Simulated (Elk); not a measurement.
# CuO: energy against volume and a worked fit

Space group Pm-3m (No. 221). a = 2.553 Å, b = 2.553 Å, c = 2.553 Å, α = 90.00°, β = 90.00°, γ = 90.00°
```csv
atom,site,symmetry,x,y,z
Cu,1a,m-3m,0.0000,0.0000,0.0000
O,1b,m-3m,0.5000,0.5000,0.5000
```

Measurements of this composition are mostly on another form, of space group No. 15.

The cell was scaled at fixed shape and fractions and run with Elk, all-electron APW+lo, large basis; PBEsol, k mesh 10 × 10 × 10 on the cell of 2 atoms, fermi-dirac occupations of 0.05 eV, no spin polarisation, no spin-orbit coupling. Energies are those that the program minimises, any entropy of the smearing included. For a metal such a mesh isn't converged to the digits shown.

| V (Å³/atom) | energy over the lowest row (meV/atom) |
| --- | --- |
| 7.8167 | 66.21 |
| 7.9830 | 41.45 |
| 8.1493 | ? |
| 8.3156 | 10.43 |
| 8.4819 | 2.93 |
| 8.6482 | 0.00 |
| 8.8145 | 1.19 |

Problem. Fit the third-order Birch-Murnaghan form, give V0, B0 and B′, and predict the energy left open.

Solution. With y = (V0/V)^(2/3), E = E0 + (9 V0 B0/16) [(y - 1)³ B′ + (y - 1)² (6 - 4y)]. Least squares through the rows shown give V0 = 8.6806 Å³/atom, E0 = -0.08 meV, B0 = 202.3 GPa (1 eV/Å³ = 160.218 GPa) and B′ = 4.72, with a largest miss of 0.01 meV. At V = 8.1493 the form with these constants gives 23.08 meV; the run gave 23.08 meV an atom.

The fit places the minimum at 8.6806 Å³/atom, so the listed cell, which matches the row at 8.3156, is compressed relative to equilibrium for this functional. Energy climbs ever faster on compression because Pauli repulsion between the Cu and O shells grows more quickly than the bonding gained from greater Cu 3d-O 2p overlap; the positive B′ expresses the same stiffening. The open energy is reproduced at 23.08 meV, but it lies between fitted rows, so it tests the smoothness of the curve rather than its power to extrapolate. Only one row lies beyond V0, leaving the expanded side much less tested.

The stiffness belongs to a constrained cubic lattice. Divalent copper is d⁹, and in eightfold cubic coordination its hole falls in a degenerate t2g set, an arrangement prone to Jahn-Teller distortion. Scaling at fixed shape cannot reveal such an instability, so a smooth minimum in volume does not establish that the structure is mechanically or dynamically stable.

Time and hardware: the PBEsol equation of state behind this (2 atoms in its input) took 2.4 min of wall time on 2 threads of AMD EPYC 9R45 (Zen 5). Launch command: `OMP_NUM_THREADS=2 elk`. The host was shared with other jobs.
